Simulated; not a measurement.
In₂HgSe₄, a known structure type with other elements, at an estimated volume

```yaml
crystal:
  lattice:
    - [0.00000, 5.80484, 0.00000]
    - [5.80484, 0.00000, 0.00000]
    - [2.90242, 2.90242, -5.80390]
  atoms:
    - { symbol: In, position: [0.75000, 0.25000, 0.50000] }
    - { symbol: Hg, position: [0.00000, 0.00000, 0.00000] }
    - { symbol: Se, position: [0.36500, 0.40500, 0.73000] }
    - { symbol: Se, position: [0.59500, 0.09500, 0.27000] }
    - { symbol: Se, position: [0.90500, 0.86500, 0.73000] }
    - { symbol: Se, position: [0.13500, 0.63500, 0.27000] }
    - { symbol: In, position: [0.50000, 0.50000, 0.00000] }
```

Single point with PBE, no spin polarisation. Cutoff 420 eV, PAW datasets, 5×5×5 Γ-centred k mesh, tetrahedron filling.

Task: Where is the largest force?

Result: The largest is on Se3 (and as large on other atoms): 0.68 eV/Å, components (0.50, -0.01, 0.46). It makes 148° with the line to a nearest neighbour, Hg2 at 2.59 Å, pointing away from it.

Task: Is it stable against the elements?

Result: -0.43 eV an atom against the elements' usual phases (free molecules for gases, crystals otherwise, with no correction for O₂ or N₂), so it is bound against them; other compounds may still compete. Relaxing would lower it.

Task: Which orbitals make up the band edges?

Result: Within 0.7 eV of the edges, the states project mainly on Se p (88 %) below the gap and on Se p (41 %), In s (28 %) and Hg s (15 %) above it.

Task: Is the cell too large or too small?

Result: The pressure is 4.9 GPa (compression positive), so with the atoms held at these fractions the cell would first expand.

Task: What is the band gap?

Result: The gap is 0.71 eV, direct at the points sampled.

Task: What do density and ELF say about some of the short contacts?

Result: Se–In at 2.59 Å: least valence density 0.43 e/Å³ and ELF 0.40 there. Hg–Se at 2.59 Å: least valence density 0.46 e/Å³ and ELF 0.34 there. These are pseudo-fields; inside the PAW spheres they differ from the all-electron ones.

Task: Give the Bader charges.

Result: Bader charges in e: In +1.02, Hg +0.32, Se -0.59. In the mean In gives up most and Se takes most.

Origin: a known structure type with other elements, at an estimated volume, so it need not be a known compound. Caveats: empty levels are not fully converged; no spin-orbit coupling, which can shift this gap by tenths of an eV; forces and stress under tetrahedra may miss the slope of the energy.

The run behind this (7 atoms in its input) needed 76 s on one thread (processor not recorded). The program was a development build.
